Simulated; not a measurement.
This As₂Se structure is the end of a relaxation. The cell was found from a structure generator's guess, not taken from experiment.

Method: DFT PBE, scalar-relativistic, plane waves, PAW. Cutoff 420 eV, Γ-centred mesh, Gaussian smearing, no spin polarisation.

```
CELL_PARAMETERS angstrom
3.45519 -1.88799 0.00000
3.45519 1.88799 0.00000
-0.90142 0.00000 5.08072
ATOMIC_POSITIONS crystal
As 0.63772 0.63772 0.86159
As 0.36228 0.36228 0.13841
Se 0.00000 0.00000 0.50000
```

Energies over the elements count from the elements' standard structures at the same level, with no fitted energy shifts.

Task: Find its symmetry and describe it.

Result: C2/m (No. 12). Conventional cell: a = 6.910 Å, b = 3.776 Å, c = 5.160 Å, β = 100.1°. Around As lie 3 As at 2.57–2.69 Å, 2 Se at 2.71 Å and 1 Se at 3.37 Å; Se is surrounded by 4 As at 2.71 Å.

Task: How far does it lie from the elements in energy?

Result: +0.08 eV/atom. The separate elements lie lower, so it is unstable against them.

Task: Is it a metal?

Result: Yes, bands cross the Fermi level on the 10×10×8 mesh.

The last run used a 10×10×8 mesh (in the run's order of axes) for its 3-atom cell and Gaussian smearing of 0.10 eV. The reference forms of As and Se are held partly by dispersion forces, which this level lacks. Symmetry constrained the relaxation, so the result can be a saddle point. Another cell of the same search, in P-3m1, lies 137 meV/atom lower, so this cell isn't the stable form at this level.

Run times: 3 of the runs behind this (PBE cell relaxation; inputs of 3 to 9 atoms) needed 1.8 to 13 min of wall time each, on one thread of Intel Xeon at 2.5 GHz (Skylake/Cascade Lake). Launch command: `dft run input.yaml --threads 1 --pin off --max-ram 2560MiB --backend cpu --events-out ev --progress --plain --runs-dir out`. The hosts were shared with other jobs. The program was a development build.
